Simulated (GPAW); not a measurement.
**VSe: single point from a typed occupation with PBE+U**

Crystal: VSe.

```
V Se
1.0
     3.31951    0.00000    0.00000
     0.00000    3.31951    0.00000
     0.00000    0.00000    3.31951
V Se
1 1
Direct
  0.00000 0.00000 0.00000
  0.50000 0.50000 0.50000
```

The cell comes from a database or a generator and needn't be the stable form of this composition.

```json
{"Program": "GPAW 26.7.0", "Task": "single point from a typed occupation", "Functional": "PBE", "Potentials or basis": "GPAW PAW data sets (gpaw-data 1.2.1)", "Cutoff": "600 eV", "Basis": "pw", "k mesh": "6 × 6 × 6", "Occupations": "gaussian, width 0.05 eV", "Spin": "no spin polarisation", "Hubbard terms": "V d U = 4 eV", "Maxiter": "120", "start of the occupation matrix": "atoms", "Convergence": "density=0.0001 energy=1e-05"}
```

| Quantity | Value |
| --- | --- |
| Pressure | -7.6 GPa |
| Band gap on the k mesh | none (metal or under the smearing width) |

Levels at points of the mesh, in eV from the Fermi level:
```csv
k point,band 6,band 7,band 8,band 9,band 10,band 11,band 12,band 13
"(0.00, 0.00, 0.00)",-2.06,-2.06,-1.02,-1.02,-1.02,2.04,2.28,2.28
"(0.50, 0.00, 0.00)",-6.80,-1.62,-1.33,-1.33,0.31,2.42,3.88,3.88
"(0.50, 0.50, 0.00)",-4.96,-4.96,-2.03,0.31,0.54,1.45,1.45,1.82
"(0.50, 0.50, 0.50)",-4.66,-4.66,-4.66,0.34,0.34,2.47,2.47,2.47
```

Eigenvalues of the final occupation matrices:
```tsv
site	spin	trace	eigenvalues
atom 1 	1	1.63	0.09 0.09 0.09 0.68 0.68
```

Run time: 15 s on 1 thread of Intel(R) Xeon(R) Processor @ 2.70GHz, with other jobs on the host, peak memory 0.15 GiB.

Caveat: the run has no spin polarisation; U without spin polarisation on a metal has little footing.
